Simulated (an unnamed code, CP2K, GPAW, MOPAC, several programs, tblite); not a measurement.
**Many methods on one cell: CsSnF3 (cubic perovskite)**

CsSnF3 (cubic perovskite), relaxed with r2SCAN in the unnamed code, was computed with several methods. It is cubic, Pm-3m (No. 221); conventional cell a = 4.734 Å, 21.22 Å³ an atom. Around Cs lie 12 F at 3.35 Å; around Sn lie 6 F at 2.37 Å; around F lie 2 Sn at 2.37 Å and 4 Cs at 3.35 Å. Spin-unpolarised throughout. Whether this structure exists isn't addressed.

```
CELL_PARAMETERS angstrom
4.73447 0.00000 0.00000
0.00000 4.73447 0.00000
0.00000 0.00000 4.73447
ATOMIC_POSITIONS crystal
Cs 0.00000 0.00000 0.00000
Sn 0.50000 0.50000 0.50000
F 0.50000 0.50000 0.00000
F 0.50000 0.00000 0.50000
F 0.00000 0.50000 0.50000
```

Gaps and times are for a single point on this cell; volume and bulk modulus come from each method's own relaxation or energy curve at fixed shape. Times are rough, from shared hosts (Arm Neoverse V1), and each method has its own mesh and cell size. PM6 (MOPAC) and GFN1-xTB (tblite): levels, charges or heat of formation failed a check of plausibility, so no values are given. PM6 (MOPAC), PM7 (MOPAC), GFN1-xTB (tblite), GFN2-xTB (tblite) treat a cluster of cells at its zone centre, which samples few k points: where these miss a band edge, the gap comes out too large for that reason alone. Gaps from k meshes are read at a limited set of points (mesh, symmetry points, PBE's band edges), so each method's own least gap may be somewhat smaller. xTB and the PM methods were fitted mostly to molecules, and can miss a solid's gap by electronvolts. Minimal bases can be far off for gaps. GLLB-SC's gap includes the derivative discontinuity. d marks a direct gap, i an indirect one (no mark: not told apart), a dash a value that wasn't computed or didn't pass its checks.

```tsv
method	kind	gap (eV)	own volume (Å³/atom)	bulk modulus (GPa)	atoms computed	processor time
PM7 (MOPAC)	semi-empirical	2.85	–	–	40	–
PM6 (MOPAC)	semi-empirical	–	–	–	40	–
light PBE (260 eV, its own mesh)	light plane-wave	1.44 d	–	–	5	1.3 s
GFN1-xTB (tblite)	tight binding	–	–	–	40	–
GFN2-xTB (tblite)	tight binding	6.07	–	–	40	–
PBE	semilocal	1.53 d	22.21	41	5	4.7 s
r2SCAN	semilocal	1.77 d	21.22	48	5	12 s
PBE/SZV (CP2K)	small basis	0.87 d	–	–	5	–
GLLB-SC (GPAW)	model potential	3.19	–	–	5	–
PBE/DZVP (CP2K)	small basis	1.56 d	–	–	5	–
```

Against r2SCAN (1.77 eV) the nearest gap at the points sampled is that of PBE/DZVP (CP2K) (-0.21 eV) and the farthest that of GFN2-xTB (tblite) (+4.30 eV). r2SCAN is only a yardstick of convenience: semilocal gaps usually lie below measured ones, which GLLB-SC and hybrids aim to mend.

Spin-orbit coupling is left out.
